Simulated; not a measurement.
# Structure optimisation: carbon, bcc

Method: DFT, LDA (PW92), plane waves (420 eV) with PAW, scalar-relativistic. The PAW files were generated under PBE, with cores re-solved for the functional.

k-point mesh 18×18×18, Fermi-Dirac smearing 0.1 eV, no spin polarisation. Cell and atoms relax.

Starting structure:

```yaml
crystal:
  lattice:
    - [-1.1826249197, 1.1826249197, 1.1826249197]
    - [1.1826249197, -1.1826249197, 1.1826249197]
    - [1.1826249197, 1.1826249197, -1.1826249197]
  atoms:
    - { symbol: C, position: [0.0, 0.0, 0.0] }
hamiltonian:
  xc: lda
  pseudopotentials:
    kind: paw
    paw:
      C: "pseudopotentials/C.paw"
basis:
  ecutwfc: 420
  fft_grid_basis: typed
kpoints:
  mp_grid: { grid: [18, 18, 18], shift: [0, 0, 0] }
magnetization:
  spin_polarized: false
scf:
  occupations: { method: fermi_dirac, width: 0.1 }
relax:
  max_steps: 60
  f_tol: 0.01
  cell: {}
```

Problem. What cell does the relaxation end in?

Solution. Im-3m with a = 2.329 Å; 6.32 Å³ per atom against 6.62 at the start (-4.5 %).

Problem. How much energy does the relaxation gain?

Solution. 9.1 meV per atom.

The run behind this took 1.9 s on 2 threads of Arm Neoverse V2. The host was shared, and the program was a development build.
